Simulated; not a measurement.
Computed with an electronic-structure code, DFT PBE, scalar-relativistic, plane waves, PAW. Settings: cutoff 420 eV, Γ-centred meshes spaced at most about 0.3 Å⁻¹, and about 0.25 Å⁻¹ or finer for metals (2π included), Gaussian smearing. No spin polarisation.

All energies are static (0 K, no zero-point motion).

Problem. Order these relaxed structures of La₂F₃ by energy, lowest first, with the energy over the lowest of them.
1.

```cif
data_structure
_symmetry_space_group_name_H-M 'I4/mmm'
_symmetry_Int_Tables_number 139
_cell_length_a 3.4011
_cell_length_b 3.4011
_cell_length_c 14.4792
_cell_angle_alpha 90.000
_cell_angle_beta 90.000
_cell_angle_gamma 90.000
_cell_volume 167.49
loop_
_atom_site_label
_atom_site_type_symbol
_atom_site_symmetry_multiplicity
_atom_site_Wyckoff_symbol
_atom_site_fract_x
_atom_site_fract_y
_atom_site_fract_z
_atom_site_occupancy
La1 La 4 e 0.50000 0.50000 0.38232 1
F1 F 2 b 0.50000 0.50000 0.00000 1
F2 F 4 e 0.00000 0.00000 0.30715 1
```

2.

```cif
data_structure
_symmetry_space_group_name_H-M 'P321'
_symmetry_Int_Tables_number 150
_cell_length_a 4.9328
_cell_length_b 4.9328
_cell_length_c 6.6421
_cell_angle_alpha 90.000
_cell_angle_beta 90.000
_cell_angle_gamma 120.000
_cell_volume 139.97
loop_
_atom_site_label
_atom_site_type_symbol
_atom_site_symmetry_multiplicity
_atom_site_Wyckoff_symbol
_atom_site_fract_x
_atom_site_fract_y
_atom_site_fract_z
_atom_site_occupancy
La1 La 2 d 0.33333 0.66667 0.24252 1
F1 F 3 e 0.33144 0.33144 0.00000 1
```

3.

```cif
data_structure
_symmetry_space_group_name_H-M 'P6/mmm'
_symmetry_Int_Tables_number 191
_cell_length_a 4.7749
_cell_length_b 4.7749
_cell_length_c 7.9855
_cell_angle_alpha 90.000
_cell_angle_beta 90.000
_cell_angle_gamma 120.000
_cell_volume 157.68
loop_
_atom_site_label
_atom_site_type_symbol
_atom_site_symmetry_multiplicity
_atom_site_Wyckoff_symbol
_atom_site_fract_x
_atom_site_fract_y
_atom_site_fract_z
_atom_site_occupancy
La1 La 1 b 0.00000 0.00000 0.50000 1
La2 La 1 a 0.00000 0.00000 0.00000 1
F1 F 3 f 0.50000 0.00000 0.00000 1
```

4.

```cif
data_structure
_symmetry_space_group_name_H-M 'P-3m1'
_symmetry_Int_Tables_number 164
_cell_length_a 3.8247
_cell_length_b 3.8247
_cell_length_c 6.9757
_cell_angle_alpha 90.000
_cell_angle_beta 90.000
_cell_angle_gamma 120.000
_cell_volume 88.37
loop_
_atom_site_label
_atom_site_type_symbol
_atom_site_symmetry_multiplicity
_atom_site_Wyckoff_symbol
_atom_site_fract_x
_atom_site_fract_y
_atom_site_fract_z
_atom_site_occupancy
La1 La 2 d 0.66667 0.33333 0.78676 1
F1 F 2 d 0.66667 0.33333 0.39395 1
F2 F 1 a 0.00000 0.00000 0.00000 1
```

Solution. 4 (0 meV/atom), 2 (89 meV/atom), 1 (234 meV/atom), 3 (794 meV/atom). Forms: cell 4 La2O3 (A sesquioxide) type, P-3m1; cell 2 P321; cell 1 I4/mmm; cell 3 P6/mmm. Counting F atoms around La (those within 1.25 times the shortest such distance or 1.15 times the sum of covalent radii, 1.27 where that leaves under three; a plus sign parts nearer from farther groups; the shortest distance is added where it exceeds 1.18 times the sum of covalent radii; a slash parts the counts of unlike sites): cell 4 has La 7; cell 2 has La 3; cell 1 has La 9; cell 3 has La 6/12+12 from 4.7 Å. All come from invented guesses.

In P-3m1, P321, I4/mmm, P6/mmm an odd number of electrons in the primitive cell allows no gap without spin; a larger cell or a magnetic state could open one. A magnetic state wasn't ruled out in cells without spin, among them P-3m1, P321, I4/mmm, P6/mmm. Cells relaxed within their symmetry can be saddle points. Some structure types and database cells were kept out of the candidates from the start, so a known form may be missing.
